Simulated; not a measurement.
Method: DFT PBE, scalar-relativistic, plane waves, PAW. All cells share a 420 eV cutoff and Γ-centred k meshes spaced about 0.3 Å⁻¹ or finer (0.25 for metals, 2π included). No spin polarisation.

All energies are static (0 K, no zero-point motion).

Two forms of Mg5Te2 were relaxed alike.

A.

Space group P4/mmm (No. 123). a = 4.431 Å, b = 4.431 Å, c = 9.270 Å, α = 90.00°, β = 90.00°, γ = 90.00°
| atom | site | symmetry | x | y | z |
| --- | --- | --- | --- | --- | --- |
| Mg | 4i | 2mm. | 0.0000 | 0.5000 | 0.7336 |
| Mg | 1a | 4/mmm | 0.0000 | 0.0000 | 0.0000 |
| Te | 1c | 4/mmm | 0.5000 | 0.5000 | 0.0000 |
| Te | 1d | 4/mmm | 0.5000 | 0.5000 | 0.5000 |

B.

Space group P-3m1 (No. 164). a = 4.243 Å, b = 4.243 Å, c = 12.381 Å, α = 90.00°, β = 90.00°, γ = 120.00°
| atom | site | symmetry | x | y | z |
| --- | --- | --- | --- | --- | --- |
| Mg | 2d | 3m. | 0.3333 | 0.6667 | 0.7226 |
| Mg | 2d | 3m. | 0.6667 | 0.3333 | 0.5676 |
| Mg | 1a | -3m. | 0.0000 | 0.0000 | 0.0000 |
| Te | 2d | 3m. | 0.6667 | 0.3333 | 0.8592 |

Question: Which would you expect to be lower, and how large is the difference?

Answer: B is lower, by 37 meV/atom. A has space group P4/mmm (No. 123), 26.0 Å³/atom and no gap on its mesh; B has space group P-3m1 (No. 164), 27.6 Å³/atom and no gap. Counting Mg atoms around Te (those within 1.25 times the shortest such distance or 1.15 times the sum of covalent radii; a plus sign parts nearer from farther groups; a slash parts the counts of unlike sites), A has Te 8/12 and B has Te 6+1. The lower one is the more open, so pressure narrows the difference. In A, Mg on a site of symmetry 2mm has 2 Te at 3.10 Å, 6 Mg at 3.13–3.32 Å and 2 Te at 3.32 Å; Mg on a site of symmetry 4/mmm is surrounded by 4 Te at 3.13 Å and 8 Mg at 3.32 Å; Te on its first site has 12 Mg at 3.13–3.32 Å; 1 more site not described. In B, Mg on a site of symmetry 3m has 3 Te at 2.98 Å, 3 Mg at 3.11 Å and 1 Mg at 3.59 Å; around Mg on a second site of symmetry 3m lie 6 Mg at 2.97–3.11 Å, 1 Mg at 3.59 Å and 1 Te at 3.61 Å; Te has 6 Mg at 2.98–3.01 Å and 1 Mg at 3.61 Å; 1 more site not described. Both come from trial cells of a structure search, whose lowest cell (P-1, 27.6 Å³/atom) lies 47 meV/atom below the lower of the two.

Spin–orbit coupling, which can matter for Te, is left out. B has imaginary phonons (to 85i cm⁻¹), so it is a saddle point at this level. Other cells relaxed within their symmetry can be saddle points. Some types were kept out of the candidates beforehand, so the set may lack a known form.

Wall time of the runs, where recorded: PBE cell relaxation (3 runs, 7 to 14 atoms), 2.3 to 5.1 min each on 1 to 4 threads; PBE phonon run, 21 min on 3 threads. They ran on Intel Xeon at 2.7 GHz. Launch command of the longest: `dft run input.yaml --threads 3 --pin off --max-ram 7680MiB --backend cpu --events-out ev --progress --plain --runs-dir out`. This isn't a like-for-like benchmark. The hosts were shared with other jobs. The program was a development build.
